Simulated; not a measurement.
The cell below belongs to a search over invented structures; it isn't taken from experiment.

Input and command of a plane-wave DFT calculation:

```yaml
crystal:
  lattice:
    - [4.9515309704, -2.2014200544, 0.0]
    - [4.9515309704, 2.2014200544, 0.0]
    - [-4.0735681145, 0.0, 4.9748588562]
  atoms:
    - { symbol: Mg, position: [0.5533405837, 0.1705043303, 0.2841158555] }
    - { symbol: Mg, position: [0.8294956697, 0.4466594163, 0.2158841445] }
    - { symbol: Mg, position: [0.4466594163, 0.8294956697, 0.7158841445] }
    - { symbol: Mg, position: [0.1705043303, 0.5533405837, 0.7841158555] }
    - { symbol: C, position: [0.3129209331, 0.6870790669, 0.25] }
    - { symbol: C, position: [0.6870790669, 0.3129209331, 0.75] }
    - { symbol: C, position: [0.3350127537, 0.0071017562, 0.3930568935] }
    - { symbol: C, position: [0.9928982438, 0.6649872463, 0.1069431065] }
    - { symbol: C, position: [0.6649872463, 0.9928982438, 0.6069431065] }
    - { symbol: C, position: [0.0071017562, 0.3350127537, 0.8930568935] }
basis:
  ecutwfc: 420
kpoints:
  mp_grid: { grid: [8, 8, 6] }
hamiltonian:
  xc: pbe
scf:
  occupations: { method: gaussian, width: 0.1 }
output:
  forces: true
  stress: true
  eigenvalues: true
relax:
  adjacent_minimum: "off"
  f_tol: 0.01
  max_steps: 80
  cell: { stress_tol: 0.05 }
```

```bash
dft run input.yaml --threads 1 --pin off --max-ram 2560MiB --backend cpu --events-out ev --progress --plain --runs-dir out
```

Processor: Arm Neoverse V1, 1 thread, on a host shared with other jobs.

Task: How long does it run, and how much memory does it take?

Result: About 3.4 min, peak memory 0.63 GiB. It solves 42 bands at 114 k points (after reduction by symmetry) with about 2113 plane waves (on the last cell), in 41 SCF iterations over 7 ionic steps.
